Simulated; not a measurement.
## Al2In3Sb2P: competing structures

All numbers below come from DFT PBE, scalar-relativistic, plane waves, PAW. Settings: cutoff 420 eV, Γ-centred meshes spaced at most about 0.3 Å⁻¹, and about 0.25 Å⁻¹ or finer for metals (2π included), Gaussian smearing. No spin polarisation.

Formation energies are uncorrected and refer to the elements' standard structures at the same level. The references include black phosphorus.

Temperature and zero-point effects are left out. Larger cells and other orderings weren't all tried, so the list isn't exhaustive. The k mesh leaves some 4 meV/atom of noise in the energy of each metallic cell. Spin–orbit coupling, which can matter for Sb, is left out. The reference form of P is held partly by dispersion forces, which this level lacks.

Invented guesses were relaxed alike, and ends that match in structure were merged. ΔE counts from the first row. Coordination counts P or Sb atoms around Al and In (for each partner element, those within 1.25 times its shortest distance or 1.15 times the sum of covalent radii, where it is the nearest in units of that sum or under 1.3; a plus sign parts groups by distance over the sum of covalent radii; the shortest distance is added where it exceeds 1.18 times the sum of covalent radii; a slash parts the counts of unlike sites). The ends were matched against large subsets of the Crystallography Open Database and the Materials Project, so a missing match doesn't prove that a structure is unreported.

| # | reached from | type and space group | atoms | Å³/atom | coordination | ΔE (meV/atom) | gap on mesh (eV) | in databases |
| --- | --- | --- | --- | --- | --- | --- | --- | --- |
| 1 | a cell proposed by chemical analogy | P-4m2 (No. 115) | 8 | 30.2 | Al 4, In 2/8 from 4.9 Å | 0 | 0.00 | no match |
| 2 | a relaxed cell, shaken at random and relaxed again | C2/m (No. 12) | 8 | 24.2 | Al 6, In 3/6 from 5.0 Å | 78 | 0.00 | no match |
| 3 | a cell proposed by chemical analogy | P-3m1 (No. 164) | 8 | 24.2 | Al 6, In 3/6+6 from 5.1 Å | 79 | 0.00 | no match |
| 4 | random cell | I4/mmm (No. 139) | 8 | 25.4 | Al 5, In 4/8 from 4.2 Å | 152 | 0.00 | no match |
| 5 | random cell | P-6m2 (No. 187) | 8 | 31.2 | Al 4, In 3/5 | 159 | 0.00 | no match |

The lowest: Space group P-4m2 (No. 115), tetragonal, a = 4.204 Å, c = 13.690 Å. Around Al lie 2 P at 2.46 Å and 2 Sb at 2.65 Å; around In on a site of symmetry 2mm lie 2 Sb at 2.84 Å and 2 In at 2.92 Å; In on a site of symmetry -4m2 has 4 In at 2.92 Å; Sb is surrounded by 2 Al at 2.65 Å and 2 In at 2.84 Å; P has 4 Al at 2.46 Å. Its energy over the elements is −0.10 eV/atom. A negative formation energy is needed for stability but isn't enough: competing phases decide. An observed structure of this formula, if there is one, may be missing.

```yaml
crystal:
  lattice:
    - [4.20402, 0.00000, 0.00000]
    - [0.00000, 4.20402, 0.00000]
    - [0.00000, 0.00000, 13.69041]
  atoms:
    - { symbol: Al, position: [0.50000, 0.00000, 0.90632] }
    - { symbol: Al, position: [0.00000, 0.50000, 0.09368] }
    - { symbol: In, position: [0.00000, 0.50000, 0.64817] }
    - { symbol: In, position: [0.50000, 0.00000, 0.35183] }
    - { symbol: In, position: [0.00000, 0.00000, 0.50000] }
    - { symbol: Sb, position: [0.50000, 0.50000, 0.78790] }
    - { symbol: Sb, position: [0.50000, 0.50000, 0.21210] }
    - { symbol: P, position: [0.00000, 0.00000, 0.00000] }
```

The second: Space group C2/m (No. 12), monoclinic, a = 6.790 Å, b = 3.642 Å, c = 15.634 Å, β = 90.6°. Around Al lie 3 P at 2.55–2.62 Å and 3 Sb at 2.89–2.93 Å; around In on a site of symmetry m lie 3 Sb at 3.11–3.13 Å and 3 In at 3.14–3.18 Å; Sb is surrounded by 3 Al at 2.89–2.93 Å and 3 In at 3.11–3.13 Å; P has 6 Al at 2.55–2.62 Å; 1 more site not described. Counting P or Sb atoms around Al and In, the first has Al 4, In 2/8 from 4.9 Å and the second has Al 6, In 3/6 from 5.0 Å. Cells relaxed within their symmetry can be saddle points. Some structure types and database cells were kept out of the candidates from the start, so a known form may be missing.
